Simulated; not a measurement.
Theory: DFT PBE, scalar-relativistic, plane waves, PAW. Settings: cutoff 420 eV, Γ-centred meshes spaced at most about 0.3 Å⁻¹, and about 0.25 Å⁻¹ or finer for metals (2π included), Gaussian smearing. Spin is collinear.

Temperature and zero-point effects are left out.

Two relaxed structures of VMoSe₄:

A. (parallel moments up to 0.9 μB) Space group P-6m2 (No. 187), hexagonal, a = 3.330 Å, c = 14.600 Å. V has 6 Se at 2.50 Å; Mo is surrounded by 6 Se at 2.54 Å; Se on its first site has 3 Mo at 2.54 Å; Se on its second site is surrounded by 3 V at 2.50 Å.

B. (parallel moments up to 0.9 μB) Space group P-6m2 (No. 187), hexagonal, a = 3.330 Å, c = 15.098 Å. Around V lie 6 Se at 2.50 Å; Mo is surrounded by 6 Se at 2.54 Å; Se on its first site has 3 Mo at 2.54 Å; Se on its second site has 3 V at 2.50 Å.

Question: Which is lower in energy, and by how much?

Answer: They are level within the accuracy (under 1 meV/atom apart). A has V and Mo ordered on 2H molybdenite sites, space group P-6m2 (No. 187), 23.4 Å³/atom and no gap on its mesh; B has space group P-6m2 (No. 187), 24.2 Å³/atom and a gap of 0.12 eV. Both come from invented guesses.

For metals, differences of a few meV/atom aren't resolved. Weakly bound directions are ill-defined at this level, which has no dispersion term (P-6m2 at 23.4 Å³/atom, P-6m2 at 24.2 Å³/atom), and this can change margins and order among such cells. Kohn–Sham gaps at this level usually fall short of measured ones. No Hubbard U is applied to the 3d shell of V. Another magnetic order may lie lower. Cells relaxed within their symmetry can be saddle points.
